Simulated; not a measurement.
input.yaml

```yaml
crystal:
  lattice:
    - [14.0, 0.0, 0.0]
    - [0.0, 14.4, 0.0]
    - [0.0, 0.0, 14.8]
  atoms:
    - { symbol: Ti, position: [0.5, 0.5, 0.5], spin: 4.0 }
  symmetry: { detect: false, time_reversal: true }
hamiltonian:
  xc: r2scan
  pseudopotentials:
    kind: paw
    paw:
      Ti: "pseudopotentials/Ti.paw"
basis:
  ecutwfc: 500
  fft_grid_basis: typed
kpoints:
  mp_grid: { grid: [1, 1, 1], shift: [0, 0, 0] }
magnetization:
  spin_polarized: true
scf:
  occupations: { method: fermi_dirac, width: 0.01 }
output:
  write_density: true
  write_potential: true
  elf: true
  volumetric_format: npy
```

Terminal output

```
Warning: where an SCF of this run starts from atoms to list the orders of its open shells, Ti (site 0, from 0) starts with 2.00 μB on its 3d shell, in the place of the 4.00 μB that the deck gives it: its open shells can hold no more by Hund's first rule. To start from spheres of the given moment, type scf.initial_density.shell_occupations: []
Engine: dft, x86_64-unknown-linux-gnu
Pseudopotentials: kind: paw
Pseudopotential: Ti, paw, valence charge 12, recommended cutoff 500 eV (meta_gga) 
Functional definition: r2SCAN
  parameter k0 = 0.174
  parameter k1 = 0.065
  parameter a1 = 4.9479
  exchange = r2scan_x(k0 = k0, k1 = k1, a1 = a1)
  correlation = r2scan_c
Crystal: 1 atoms, lattice volume = 2983.680 Å³
Basis set: ecut = 500 eV, 75747 PW (Γ), exchange–correlation on 432×432×432 points (64 copies of the dense FFT grid, shifted against one another)
Bands: 12, of which v1, the nominal top of the filled ones, is band 6 counted from 1 (5 counted from 0)
Symmetry: 1 space group operations
k-points: 1
Non-local potential: Ti, projectors of the file, l = 0: 3, l = 1: 2, l = 2: 3, l = 3: 1
PAW form: soft (Blöchl's): semilocal exchange-correlation on the pseudo side does not see the compensation charge
PAW frozen core: Ti, regenerated for the run's functional (the file was generated under x = pbe(κ = 0.804, μ = 0.2195149727645171), c = pbe(β = 0.06672455060314922))
PAW one-centre angular grid: Ti, 590 points (default); XC on 160 Gauss nodes
Initial density: superposition of atomic densities (neutral atoms: chi_scale 0, normalization atom)
Starting moments: Σ|m| = 4 μB on 1 of 1 site
Initial wavefunctions: pseudopotential atomic-orbital guess
Functional: x = r2scan, c = r2scan; τ floored in thin density (d = 2e-4 eV/Å³)
iter 1 solved again at ethr=1.72e-3 eV; its pass at ethr=3.10e-3 eV (dr2=2.07e-1 eV) is discarded
SCF iter   1: F=—  HF=-2498.162954 eV  |F-HF|=—  |Δ(HF+E_count)|=         —  Δρ=2.58e-3 (↑2.58e-3 ↓9.08e-4)  dr2=2.28e-1  dr2_τ=5.70e-3  dr2_m=6.81e-2  M=2.605 μB ∫|m|=2.608 μB  β_m=0.99  ethr=1.72e-3  ⟨swp⟩=2.0  Hψ=209  notcnv=0
Mixer restart at iter 1: flushing history
SCF iter   2: F=—  HF=-2499.956998 eV  |F-HF|=—  |Δ(HF+E_count)|=         —  Δρ=6.13e-3 (↑6.13e-3 ↓8.27e-4)  dr2=2.39e-1  dr2_τ=2.07e-2  dr2_m=2.72e-1  M=2.220 μB ∫|m|=2.274 μB  β_m=1.00  ethr=1.72e-3  ⟨swp⟩=3.0  Hψ=46  notcnv=0
spin=Collinear: Resta preconditioning applied to the charge; magnetization (m = ρ↑ − ρ↓) channel mixes plain (no charge-response kernel on spin).
SCF iter   3: F=—  HF=-2499.317619 eV  |F-HF|=—  |Δ(HF+E_count)|=   6.39e-1  Δρ=8.58e-4 (↑8.58e-4 ↓2.24e-4)  dr2=2.17e-2  dr2_τ=4.84e-4  dr2_m=5.90e-3  M=2.262 μB ∫|m|=2.325 μB  β_m=1.00  ethr=4.17e-4  ⟨swp⟩=4.0  Hψ=64  notcnv=0
SCF iter   4: F=—  HF=-2499.321295 eV  |F-HF|=—  |Δ(HF+E_count)|=   3.68e-3  Δρ=5.20e-4 (↑5.20e-4 ↓2.60e-4)  dr2=3.04e-3  dr2_τ=2.82e-4  dr2_m=3.58e-3  M=2.145 μB ∫|m|=2.237 μB  β_m=1.00  ethr=1.81e-4  ⟨swp⟩=4.0  Hψ=65  notcnv=0  κ⁻¹=1.0e0(r=1)
SCF iter   5: F=—  HF=-2499.325843 eV  |F-HF|=—  |Δ(HF+E_count)|=   4.55e-3  Δρ=6.01e-4 (↑6.01e-4 ↓1.57e-4)  dr2=1.05e-2  dr2_τ=1.89e-4  dr2_m=2.75e-3  M=2.067 μB ∫|m|=2.180 μB  β_m=1.00  ethr=2.53e-5  ⟨swp⟩=5.0  Hψ=58  notcnv=0  defer=1  κ⁻¹=2.8e-2(r=2)
SCF iter   6: F=—  HF=-2499.327860 eV  |F-HF|=—  |Δ(HF+E_count)|=   2.02e-3  Δρ=6.04e-4 (↑6.04e-4 ↓1.63e-4)  dr2=1.10e-2  dr2_τ=1.78e-4  dr2_m=2.64e-3  M=2.042 μB ∫|m|=2.163 μB  β_m=1.00  ethr=2.53e-5  ⟨swp⟩=6.0  Hψ=74  notcnv=0  defer=3  κ⁻¹=2.6e-1(r=2)
SCF iter   7: F=—  HF=-2499.336301 eV  |F-HF|=—  |Δ(HF+E_count)|=   8.44e-3  Δρ=3.62e-4 (↑3.62e-4 ↓2.22e-4)  dr2=2.82e-3  dr2_τ=8.21e-5  dr2_m=8.35e-4  M=2.003 μB ∫|m|=2.140 μB  β_m=1.00  ethr=2.53e-5  ⟨swp⟩=3.5  Hψ=58  notcnv=0  defer=2
Mixer restart at iter 7: flushing history
SCF iter   8: F=—  HF=-2499.343409 eV  |F-HF|=—  |Δ(HF+E_count)|=   7.11e-3  Δρ=2.32e-4 (↑2.32e-4 ↓1.94e-4)  dr2=8.19e-4  dr2_τ=3.86e-5  dr2_m=4.78e-4  M=2.000 μB ∫|m|=2.152 μB  β_m=1.00  ethr=2.35e-5  ⟨swp⟩=4.0  Hψ=52  notcnv=0  defer=2  κ⁻¹=1.0e0(r=1)
SCF iter   9: F=—  HF=-2499.353457 eV  |F-HF|=—  |Δ(HF+E_count)|=   1.00e-2  Δρ=2.04e-4 (↑2.04e-4 ↓2.04e-4)  dr2=1.09e-3  dr2_τ=3.87e-5  dr2_m=8.31e-4  M=2.000 μB ∫|m|=2.190 μB  β_m=1.00  ethr=6.83e-6  ⟨swp⟩=3.5  Hψ=59  notcnv=0  defer=2  κ⁻¹=1.2e-1(r=2)
SCF iter  10: F=—  HF=-2499.356377 eV  |F-HF|=—  |Δ(HF+E_count)|=   2.92e-3  Δρ=2.12e-4 (↑2.08e-4 ↓2.12e-4)  dr2=1.24e-3  dr2_τ=3.87e-5  dr2_m=9.33e-4  M=2.000 μB ∫|m|=2.203 μB  β_m=1.00  ethr=6.83e-6  ⟨swp⟩=3.5  Hψ=48  notcnv=0  defer=2  κ⁻¹=5.9e-1(r=2)
SCF iter  11: F=—  HF=-2499.367321 eV  |F-HF|=—  |Δ(HF+E_count)|=   1.09e-2  Δρ=2.36e-4 (↑2.36e-4 ↓2.29e-4)  dr2=1.37e-3  dr2_τ=4.24e-5  dr2_m=1.23e-3  M=2.000 μB ∫|m|=2.249 μB  β_m=1.00  ethr=6.83e-6  ⟨swp⟩=3.5  Hψ=62  notcnv=0  defer=2
Mixer restart at iter 11: flushing history
SCF iter  12: F=—  HF=-2499.383016 eV  |F-HF|=—  |Δ(HF+E_count)|=   1.57e-2  Δρ=3.06e-4 (↑2.74e-4 ↓3.06e-4)  dr2=6.11e-3  dr2_τ=6.15e-5  dr2_m=1.21e-3  M=2.000 μB ∫|m|=2.310 μB  β_m=1.00  ethr=6.83e-6  ⟨swp⟩=4.5  Hψ=63  notcnv=0  defer=2
SCF iter  13: F=—  HF=-2499.399798 eV  |F-HF|=—  |Δ(HF+E_count)|=   1.68e-2  Δρ=5.62e-4 (↑4.90e-4 ↓5.62e-4)  dr2=2.96e-2  dr2_τ=1.87e-4  dr2_m=1.48e-3  M=2.000 μB ∫|m|=2.417 μB  β_m=1.00  ethr=6.83e-6  ⟨swp⟩=5.0  Hψ=68  notcnv=0  defer=2  κ⁻¹=1.0e0(r=1)
SCF iter  14: F=—  HF=-2499.415104 eV  |F-HF|=—  |Δ(HF+E_count)|=   1.53e-2  Δρ=4.37e-4 (↑4.37e-4 ↓3.45e-4)  dr2=6.87e-3  dr2_τ=2.77e-4  dr2_m=3.65e-4  M=2.000 μB ∫|m|=2.469 μB  β_m=1.00  ethr=6.83e-6  ⟨swp⟩=5.5  Hψ=83  notcnv=0  defer=3
Mixer restart at iter 14: flushing history
SCF iter  15: F=—  HF=-2499.420474 eV  |F-HF|=—  |Δ(HF+E_count)|=   5.37e-3  Δρ=3.23e-4 (↑3.23e-4 ↓2.75e-4)  dr2=3.80e-3  dr2_τ=6.67e-5  dr2_m=6.07e-5  M=2.000 μB ∫|m|=2.478 μB  β_m=1.00  ethr=6.83e-6  ⟨swp⟩=4.0  Hψ=56  notcnv=0  defer=3  κ⁻¹=1.0e0(r=1)
SCF iter  16: F=—  HF=-2499.428434 eV  |F-HF|=—  |Δ(HF+E_count)|=   7.96e-3  Δρ=1.76e-4 (↑1.76e-4 ↓1.40e-4)  dr2=1.11e-3  dr2_τ=1.26e-5  dr2_m=5.99e-5  M=2.000 μB ∫|m|=2.507 μB  β_m=1.00  ethr=6.83e-6  ⟨swp⟩=6.0  Hψ=63  notcnv=0  defer=3  κ⁻¹=1.1e-1(r=2)
SCF iter  17: F=—  HF=-2499.431616 eV  |F-HF|=—  |Δ(HF+E_count)|=   3.18e-3  Δρ=1.07e-4 (↑1.07e-4 ↓8.21e-5)  dr2=5.03e-4  dr2_τ=4.91e-6  dr2_m=3.87e-5  M=2.000 μB ∫|m|=2.529 μB  β_m=1.00  ethr=6.83e-6  ⟨swp⟩=4.0  Hψ=55  notcnv=0  defer=3  κ⁻¹=1.6e-2(r=3)
SCF iter  18: F=—  HF=-2499.432754 eV  |F-HF|=—  |Δ(HF+E_count)|=   1.14e-3  Δρ=2.99e-5 (↑2.99e-5 ↓2.25e-5)  dr2=4.70e-5  dr2_τ=4.13e-7  dr2_m=1.62e-6  M=2.000 μB ∫|m|=2.551 μB  β_m=1.00  ethr=4.19e-6  ⟨swp⟩=4.0  Hψ=64  notcnv=0  defer=3  κ⁻¹=3.0e-3(r=4)
SCF iter  19: F=—  HF=-2499.432788 eV  |F-HF|=—  |Δ(HF+E_count)|=   3.42e-5  Δρ=1.73e-5 (↑1.73e-5 ↓1.51e-5)  dr2=2.18e-5  dr2_τ=1.11e-7  dr2_m=1.11e-7  M=2.000 μB ∫|m|=2.553 μB  β_m=1.00  ethr=3.91e-7  ⟨swp⟩=3.5  Hψ=53  notcnv=0  defer=3  κ⁻¹=2.1e-3(r=5)
SCF iter  20: F=—  HF=-2499.432837 eV  |F-HF|=—  |Δ(HF+E_count)|=   4.96e-5  Δρ=4.18e-6 (↑2.05e-6 ↓4.18e-6)  dr2=8.19e-7  dr2_τ=6.94e-9  dr2_m=1.03e-7  M=2.000 μB ∫|m|=2.555 μB  β_m=1.00  ethr=1.82e-7  ⟨swp⟩=3.5  Hψ=58  notcnv=0  defer=3  κ⁻¹=8.0e-5(r=6)
SCF iter  21: F=—  HF=-2499.432843 eV  |F-HF|=—  |Δ(HF+E_count)|=   5.46e-6  Δρ=2.94e-6 (↑1.48e-6 ↓2.94e-6)  dr2=2.71e-7  dr2_τ=5.66e-9  dr2_m=5.82e-8  M=2.000 μB ∫|m|=2.554 μB  β_m=1.00  ethr=6.82e-9  ⟨swp⟩=3.0  Hψ=53  notcnv=0  defer=3  κ⁻¹=1.1e-5(r=7)
SCF iter  22: F=—  HF=-2499.432845 eV  |F-HF|=—  |Δ(HF+E_count)|=   1.74e-6  Δρ=1.79e-6 (↑1.15e-6 ↓1.79e-6)  dr2=1.20e-7  dr2_τ=2.61e-9  dr2_m=1.23e-8  M=2.000 μB ∫|m|=2.554 μB  β_m=1.00  ethr=2.26e-9  ⟨swp⟩=3.0  Hψ=54  notcnv=0  defer=3  κ⁻¹=2.9e-6(r=8)
SCF iter  23: F=—  HF=-2499.432845 eV  |F-HF|=—  |Δ(HF+E_count)|=   7.37e-7  Δρ=5.73e-7 (↑5.73e-7 ↓3.84e-7)  dr2=8.99e-9  dr2_τ=4.57e-10  dr2_m=1.66e-9  M=2.000 μB ∫|m|=2.554 μB  β_m=1.00  ethr=1.00e-9  ⟨swp⟩=3.5  Hψ=50  notcnv=0  defer=3  κ⁻¹=7.1e-7(r=8)
SCF iter  24: F=-2499.432844 eV  HF=-2499.432844 eV  |F-HF|=8.79e-8  |Δ(HF+E_count)|=   1.01e-6  Δρ=1.94e-7 (↑1.94e-7 ↓1.24e-7)  dr2=8.27e-10  dr2_τ=5.00e-11  dr2_m=1.38e-10  M=2.000 μB ∫|m|=2.554 μB  ethr=7.49e-11  ⟨swp⟩=10.5  Hψ=170  notcnv=0
SCF 1 converged in 24 iterations: F = -2499.432844 eV  dr2 = 8.27e-10
```

The run was cut off at its time limit.

Cost: the run behind this was stopped at its time limit after 20 min of wall time on 4 threads of Intel Xeon Platinum 8259CL (Skylake/Cascade Lake). The command was `dft run input.yaml --threads 4 --pin off --max-ram 10240MiB --backend cpu --events-out ev --progress --plain --runs-dir out`. The host was shared with other jobs. The program was a development build.
